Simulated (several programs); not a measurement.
MoS2 (bilayer, stacking AA) from semi-empirical methods to plane-wave DFT

A MoS2 bilayer, stacking AA, relaxed with r2SCAN+rVV10 in the unnamed code, was computed with several methods. The sheet's in-plane cell has a = 3.172 Å, b = 3.172 Å (γ = 120.0°), and its outermost atoms lie 9.94 Å apart along the normal. Around Mo lie 6 S at 2.40 Å; around S lie 3 Mo at 2.40 Å. Simulation only: spin-unpolarised, and no claim that this is the phase found in nature.

```
Mo S
1.0
     3.17152    0.00000    0.00000
    -1.58576    2.74661    0.00000
     0.00000    0.00000   43.38004
Mo S
2 4
Direct
  0.33333 0.66667 0.24403
  0.33333 0.66667 0.40143
  0.66667 0.33333 0.27990
  0.66667 0.33333 0.20816
  0.66667 0.33333 0.43730
  0.66667 0.33333 0.36556
```
Two periodic directions, a and b.

Gaps and times are for a single point on this cell. Times are rough, from shared hosts (Arm Neoverse N1; Arm Neoverse V2), and each method has its own mesh and cell size. PM7 (MOPAC), GFN1-xTB (tblite), GFN2-xTB (tblite) treat a cluster of cells at its zone centre, which samples few k points: where these miss a band edge, the gap comes out too large for that reason alone. Gaps from k meshes are read at a limited set of points (mesh, symmetry points, PBE's band edges), so each method's own least gap may be somewhat smaller. Force fields have no electrons; where one was fitted to this phase, its volume and modulus reflect the fit. xTB and the PM methods were fitted mostly to molecules, and can miss a solid's gap by electronvolts. Times of the plane-wave ladder aren't listed, since it ran on unlike processors and cards. d marks a direct gap, i an indirect one (no mark: not told apart), a dash a value that wasn't computed or didn't pass its checks.

```tsv
method	kind	gap (eV)	atoms computed	processor time
MoS.rebomos (LAMMPS)	force field	–	6	–
GFN1-xTB (tblite)	tight binding	1.66	cluster	–
GFN2-xTB (tblite)	tight binding	1.86	cluster	–
light PBE (260 eV and a coarse mesh)	light plane-wave	1.43 i	6	10 s
LDA	semilocal	1.42 i	6	–
PBE	semilocal	1.44 i	6	–
PM7 (MOPAC)	semi-empirical	4.03	cluster	–
r2SCAN	semilocal	1.52 i	6	–
PBE+SOC	semilocal	1.43 i	6	–
PBE0	hybrid	2.63 i	6	–
HSE06	hybrid	1.95 i	6	–
Hartree-Fock	exact exchange	5.68 d	6	–
```

Against HSE06 (1.95 eV) and with closed or daggered gaps left aside, the nearest gap at the points sampled is that of GFN2-xTB (tblite) (-0.09 eV) and the farthest that of Hartree-Fock (+3.73 eV). HSE06 is only a yardstick of convenience, and nearness to it can be luck.

Runs without a result: GLLB-SC (GPAW) (single point).

Only the rows marked +SOC include spin-orbit coupling.
